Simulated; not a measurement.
# TaAs2: the cost of one run

Method: DFT r2SCAN, scalar-relativistic, plane waves, PAW.

### Step 1. The starting structure

The structure is monoclinic, space group C2/m (No. 12). Conventional cell: a = 9.367 Å, b = 3.420 Å, c = 7.801 Å, α = 90.00°, β = 119.78°, γ = 90.00°. Around Ta (site symmetry m) lie 8 As at 2.67 to 2.74 Å and 1 Ta at 3.02 Å. As (site symmetry m) is surrounded by 1 As at 2.43 Å and 3 Ta at 2.67 Å. Around As (site symmetry m) lie 5 Ta at 2.71 to 2.74 Å and 1 As at 2.96 Å.

Structure file:

```xyz
6
Lattice="4.6837 -1.7100 0.0000 4.6837 1.7100 0.0000 -3.8746 0.0000 6.7703" Properties=species:S:1:pos:R:3 pbc="T T T"
Ta    4.7777    0.0000    5.4422
Ta    0.7152    0.0000    1.3281
As   -0.7360    0.0000    3.5736
As    6.2289    0.0000    3.1967
As    2.1033    0.0000    6.0532
As    3.3896    0.0000    0.7171
```

The structure comes from the Materials Project (structure only).

(A quick probe on a coarse mesh, which set the mesh and smearing, is not shown.)

### Step 3. The listed cell as it stands

Contents of input.yaml:

```yaml
crystal:
  lattice:
    - [4.683749572, -1.7099525662, 0.0]
    - [4.683749572, 1.7099525662, 0.0]
    - [-3.8745662758, 0.0, 6.7702717248]
  atoms:
    - { symbol: Ta, position: [0.84251006, 0.84251006, 0.80383671] }
    - { symbol: Ta, position: [0.15748994, 0.15748994, 0.19616329] }
    - { symbol: As, position: [0.13975319, 0.13975319, 0.52783753] }
    - { symbol: As, position: [0.86024681, 0.86024681, 0.47216247] }
    - { symbol: As, position: [0.5943456, 0.5943456, 0.89408287] }
    - { symbol: As, position: [0.4056544, 0.4056544, 0.10591713] }
basis:
  ecutwfc: 500
kpoints:
  mp_grid: { grid: [12, 12, 6] }
hamiltonian:
  xc: r2scan
scf:
  occupations: { method: gaussian, width: 0.1 }
output:
  forces: true
  stress: true
  eigenvalues: true
  populations: true
```

Command:

```console
$ dft run input.yaml --threads 1 --pin off --max-ram 2560MiB --backend cpu --events-out ev --progress --plain --runs-dir out
```

**Question.** How long does this run take on 1 thread of an x86-64 CPU, shared host, and how much memory does it need?

About 81 s, with a peak of 1.6 GiB.
